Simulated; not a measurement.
input.yaml

```yaml
crystal:
  lattice:
    - [-1.9158998084, 1.5763328369, 1.4058680698]
    - [1.5763328369, -1.9158998084, 1.4058680698]
    - [3.6397465032, 3.6397465032, -2.0277856]
  atoms:
    - { symbol: Ag, position: [0.9585787652, 0.0414212348, 1.0] }
    - { symbol: Ag, position: [0.7914212348, 0.2085787652, 0.5] }
hamiltonian:
  xc: pbesol
  pseudopotentials:
    kind: paw
    paw:
      Ag: "pseudopotentials/Ag.paw"
basis:
  ecutwfc: 420
  fft_grid_basis: typed
kpoints:
  mp_grid: { grid: [23, 23, 11], shift: [0, 0, 0] }
magnetization:
  spin_polarized: false
scf:
  occupations: { method: fermi_dirac, width: 0.1 }
output:
  write_density: true
  write_potential: true
  elf: true
  volumetric_format: npy
```

and its output:

```
Warning: the record states the generating functional pbe (its physics header spells it `PBE`), which answers neither for hamiltonian.xc's functional nor for the pbesol family's — results may be inconsistent (PPs are generated against a specific XC)
Engine: dft, x86_64-unknown-linux-gnu
Pseudopotentials: kind: paw
Pseudopotential: Ag, paw, valence charge 19, recommended cutoff 420 eV (normal) 
Functional definition: PBEsol
  exchange = pbesol_x
  correlation = pbesol_c
Crystal: 2 atoms, lattice volume = 33.335 Å³
Basis set: ecut = 420 eV, 651 PW (Γ)
Bands: 23, of which v1, the nominal top of the filled ones, is band 19 counted from 1 (18 counted from 0)
Symmetry: 4 space group operations
Space group: C2/c (ITA 15), of the structure as read, at distance tolerance 3.2e-5 Å
k-points: 1524 of 5819
Non-local potential: Ag, projectors of the file, l = 0: 3, l = 1: 2, l = 2: 2, l = 3: 1
PAW form: soft (Blöchl's): semilocal exchange-correlation on the pseudo side does not see the compensation charge
PAW frozen core: Ag, regenerated for the run's functional, and the local potential with it (the file was generated under x = pbe(κ = 0.804, μ = 0.2195149727645171), c = pbe(β = 0.06672455060314922))
PAW one-centre angular grid: Ag, 590 points (default); XC on 64 Gauss nodes
Initial density: superposition of atomic densities (neutral atoms: chi_scale 0, normalization atom), corrected by the library's trained network
Initial wavefunctions: pseudopotential atomic-orbital guess
Functional: x = pbesol(κ = 0.804, μ = 0.12345679012345678), c = pbesol(β = 0.046)
SCF iter   1: F=—  HF=-15044.501304 eV  |F-HF|=—  |Δ(HF+E_count)|=         —  Δρ=1.02e-2  dr2=3.15e-2  ethr=1.77e-3  ⟨swp⟩=4.5  Hψ=127643  notcnv=0
SCF iter   2: F=—  HF=-15044.493121 eV  |F-HF|=—  |Δ(HF+E_count)|=   8.18e-3  Δρ=2.73e-3  dr2=2.21e-3  ethr=8.29e-5  ⟨swp⟩=2.2  Hψ=65100  notcnv=0
SCF iter   3: F=—  HF=-15044.492529 eV  |F-HF|=—  |Δ(HF+E_count)|=   5.92e-4  Δρ=1.09e-3  dr2=2.00e-4  ethr=5.81e-6  ⟨swp⟩=2.2  Hψ=45908  notcnv=0
SCF iter   4: F=—  HF=-15044.492513 eV  |F-HF|=—  |Δ(HF+E_count)|=   1.59e-5  Δρ=1.61e-4  dr2=4.15e-6  ethr=5.27e-7  ⟨swp⟩=2.8  Hψ=68444  notcnv=0
SCF iter   5: F=—  HF=-15044.492510 eV  |F-HF|=—  |Δ(HF+E_count)|=   2.64e-6  Δρ=3.51e-5  dr2=4.05e-7  ethr=1.09e-8  ⟨swp⟩=2.9  Hψ=74681  notcnv=0
SCF iter   6: F=-15044.492510 eV  HF=-15044.492510 eV  |F-HF|=9.93e-10  |Δ(HF+E_count)|=   3.91e-8  Δρ=5.60e-6  dr2=9.81e-9  ethr=2.63e-10  ⟨swp⟩=2.2  Hψ=71968  notcnv=0
SCF 1 converged in 6 iterations: F = -15044.492510 eV  dr2 = 9.81e-9
SCF converged after 6 iterations
Free energy (F): -15044.492510 eV
Harris-Foulkes:  -15044.492510 eV  (|F-HF|=9.93e-10)
Internal energy: -15044.473828 eV  (E = F + TS)
E sigma→0 (E₀):  -15044.483169 eV
Entropy (-TS):   -0.018683 eV (-9.341 meV/atom)
Fermi energy:    17.713002 eV
--- Per-component energies (eV) ---
  E_band       = -455.895932
  E_kinetic    = 1054.993286
  E_local      = -4317.624960  (includes V_loc(G=0)·N_el)
  E_nonlocal   = 164.860968
  E_hartree    = 1966.537703
  E_xc         = -367.702125
  E_vxc        = -469.190144  (∫ρ·V_xc dr)
  E_paw        = -7668.872722  (= ΣΔE_a)
  E_vpaw       = -822.009579  (= ΣTr[D̂ρ^β])
  E_aug_tail   = 0.000595  (compensation charges beyond the density's cutoff)
  E_ewald      = -5877.312051
  E_core_change = 0.645478  (= ΣΔE_core)
  E_smearing   = -0.018683  (= −TS)
  E_closure    = -0.000000  (closes the sum)
  Σ components = -15044.492510   (vs F -15044.492510, Δ=0.00e0)
--- Band table (eV; the first three rows and the last of 1524) ---
  k-point 0: bands = ["-74.2153", "-74.1975", "-37.7915", "-37.6456", "-37.6450", "-37.6208", "-37.6205", "-37.6198", "9.6764", "11.1406", "12.7782", "12.9405", "12.9430", "13.1775", "13.1823", "13.6265", "13.6321", "14.6344", "14.6403", "17.0416", "21.1814", "33.3608", "34.8655"]
  k-point 1: bands = ["-74.2150", "-74.1979", "-37.7880", "-37.6451", "-37.6445", "-37.6233", "-37.6213", "-37.6210", "9.7409", "11.1528", "12.7654", "12.9249", "12.9273", "13.1609", "13.1658", "13.6685", "13.6739", "14.6274", "14.6330", "16.6298", "21.7009", "33.2475", "34.7975"]
  k-point 2: bands = ["-74.2139", "-74.1989", "-37.7779", "-37.6436", "-37.6431", "-37.6336", "-37.6227", "-37.6224", "9.9298", "11.1851", "12.7328", "12.8922", "12.8946", "13.1154", "13.1203", "13.7779", "13.7827", "14.6038", "14.6083", "15.7529", "22.9020", "32.9278", "34.4720"]
  k-point 1523: bands = ["-74.1930", "-74.1921", "-37.7987", "-37.7947", "-37.6737", "-37.6722", "-37.6668", "-37.6662", "11.2319", "11.3390", "11.9277", "12.0008", "13.6222", "13.8837", "14.4000", "14.7097", "14.8834", "14.8995", "18.1030", "18.5096", "22.4753", "22.6735", "31.1060"]
```

The run behind this (2 atoms in its input) needed 20 s on 2 threads (processor not recorded). The program was a development build.
